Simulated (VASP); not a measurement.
Set up this calculation in VASP 6.6.1, as the native input.

* Task: relaxation of cell and atoms
* Functional: revPBE
* Potentials or basis: VASP PAW PBE potentials, release 64 (Sn_d, S)
* Cutoff: 600 eV
* k mesh: 8 × 8 × 7
* Occupations: fermi-dirac, width 0.05 eV
* Spin: no spin polarisation
* Further INCAR settings: ALGO = Fast; EDIFF = 1e-06; IBRION = 2; EDIFFG = -0.005; NSW = 40; ISIF = 3

The structure of SnS lies in POSCAR:

```
SnS
1.0
    2.2852300000     -2.7595200000      0.0000000000
    2.2852300000      2.7595200000      0.0000000000
    0.0000000000      0.0000000000      3.6137600000
Sn S
1 1
Direct
    0.0000000000      0.0000000000      0.0000000000
    0.5000000000      0.5000000000      0.5000000000
```

The cell was built by a generator and needn't be a form met in nature.

These files were run (other wordings do the same):

INCAR

```
PREC     = Accurate       # precision mode
ENCUT    = 600            # plane-wave cutoff, eV
EDIFF    = 1E-6           # SCF threshold, eV
ISMEAR   = -1             # smearing method
SIGMA    = 0.05           # smearing width, eV
LREAL    = False          # projectors in reciprocal space
LASPH    = True           # aspherical terms in the spheres
NELM     = 100            # most SCF steps
ALGO     = Fast           # electronic algorithm
ISIF     = 3              # what is computed and relaxed
LWAVE    = False          # write WAVECAR
LCHARG   = False          # write CHGCAR
GGA      = RE             # functional
IBRION   = 2              # ionic algorithm
NSW      = 40             # ionic steps
EDIFFG   = -0.005         # ionic threshold
```

KPOINTS

```
regular mesh
0
Gamma
  8 8 7
```

Potentials or basis: VASP PAW PBE potentials, release 64 (Sn_d, S).

The run is started by

```sh
$ cat potpaw_PBE.64/Sn_d/POTCAR potpaw_PBE.64/S/POTCAR > POTCAR
$ mpirun -np 1 vasp_std > vasp.out
```

Results of the run:

```yaml
Relaxed_volume: 24.39 Å³/atom
Relaxed_cell: a = 3.697 Å, b = 3.697 Å, c = 3.758 Å, α = 90.00°, β = 90.00°, γ = 108.17°
Space_group_after_relaxing_to_0.05_Å: Cmmm (No. 65)
Energy_gained_by_relaxing: 5.9 meV/atom
Ionic_steps: 33
Pressure_after_relaxing: 0.0 GPa
Band_gap_on_the_k_mesh: none (metal or under the smearing width)
```

Caveat: the PAW data sets were made with another functional, which shifts forces and pressure a little.

Wall time 6.1 min on 1 thread of Intel(R) Xeon(R) 6975P-C (Granite Rapids) (shared host), peak memory 0.22 GiB.
